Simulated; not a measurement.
Method: DFT PBE, scalar-relativistic, plane waves, PAW. Settings: cutoff 420 eV, Γ-centred meshes spaced at most about 0.3 Å⁻¹, and about 0.25 Å⁻¹ or finer for metals (2π included), Gaussian smearing. No spin polarisation in the final relaxations.

These are static total energies at zero pressure.

Compare these two cells of BaY₂Si₂, each relaxed at this level.

A.

```
CELL_PARAMETERS angstrom
4.86280 0.00000 0.00000
-2.43140 4.21131 0.00000
0.00000 0.00000 8.14604
ATOMIC_POSITIONS crystal
Ba 0.00000 0.00000 0.00000
Y 0.66667 0.33333 0.36442
Y 0.33333 0.66667 0.63558
Si 0.66667 0.33333 0.72843
Si 0.33333 0.66667 0.27157
```

B.

```
CELL_PARAMETERS angstrom
4.02366 0.00000 0.00000
-2.01183 3.48459 0.00000
0.00000 0.00000 11.12747
ATOMIC_POSITIONS crystal
Ba 0.00000 0.00000 0.00000
Y 0.00000 0.00000 0.33290
Y 0.00000 0.00000 0.66710
Si 0.33333 0.66667 0.50000
Si 0.66667 0.33333 0.50000
```

**Question.** Which would you expect to be lower, and how large is the difference?

**Answer.** A is lower, by 167 meV/atom. A has space group P-3m1 (No. 164), 33.4 Å³/atom and a gap of 0.21 eV on its mesh; B has space group P6/mmm (No. 191), 31.2 Å³/atom and no gap. Counting Si atoms around Ba and Y (those within 1.25 times the shortest such distance or 1.15 times the sum of covalent radii, 1.27 where that leaves under three; a plus sign parts nearer from farther groups; the shortest distance is added where it exceeds 1.18 times the sum of covalent radii), A has Ba 6, Y 4 and B has Ba 12+12 from 6.0 Å, Y 6. B holds Si–Si nets (shortest 2.32 Å); in A the shortest Si–Si distance is 4.66 Å. The lower one is the more open, so pressure narrows the difference. Both come from invented guesses. A third cell relaxed alike, in I4/mmm, lies 27 meV/atom below the lower of the two.

Kohn–Sham gaps at this level usually fall short of measured ones. With atoms moved at random, P-3m1 came back. Other cells relaxed within their symmetry can be saddle points.

Cost: 3 of the runs behind this (PBE cell relaxation; inputs of 5 atoms) needed 97 s to 2.9 min of wall time each, on one thread of Intel Xeon Platinum 8259CL (Skylake/Cascade Lake). Launch command: `dft run input.yaml --threads 1 --pin off --max-ram 2560MiB --backend cpu --events-out ev --progress --plain --runs-dir out`. The hosts were shared with other jobs. The program was a development build.
